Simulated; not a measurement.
# LiTaS2 and its competing phases

Level of theory: DFT PBE, scalar-relativistic, plane waves, PAW. Settings: cutoff 420 eV, Γ-centred meshes spaced at most about 0.3 Å⁻¹, and about 0.25 Å⁻¹ or finer for metals (2π included), Gaussian smearing. No spin polarisation.

Energies over the elements count from the elements' standard structures at the same level, with no fitted energy shifts.

All energies are static (0 K, no zero-point motion). These runs have no spin–orbit coupling, which can matter for Ta. The reference form of S is held partly by dispersion forces, which this level lacks.

The competitors are the elements and 13 reference phases of this chemical system (from databases or known types, among them Li2S, Li2Ta3S6, LiS, LiS2, LiTaS2, Ta27S50, Ta2S, Ta3S2), relaxed at the same level; other known phases may be missing.

The candidate was reached from: close-packed anion layers stacked AB.

```
Li Ta S
1.0
     3.36957    0.00000    0.00000
    -1.68479    2.91814    0.00000
     0.00000    0.00000    6.49774
Li Ta S
1 1 2
Direct
  0.00000 0.00000 0.00000
  0.00000 0.00000 0.50000
  0.33333 0.66667 0.74472
  0.66667 0.33333 0.25528
```

Q: Where does it stand against these competitors?

A: Not the lowest form: another structure of the same formula lies lower. Its formation energy is -1.130 eV/atom. The lowest competing phase at this composition is this:

```
 phase         space group             source  share of atoms  ΔE_f (eV/atom)
LiTaS2  P6_3/mmc (No. 194)  Materials Project          1.0000          -1.293
```

The candidate lies 163 meV/atom above this phase. The candidate matches no cell in the subsets of the Crystallography Open Database and the Materials Project at hand. It is metastable at best. Whether it is a true minimum wasn't tested by phonons.
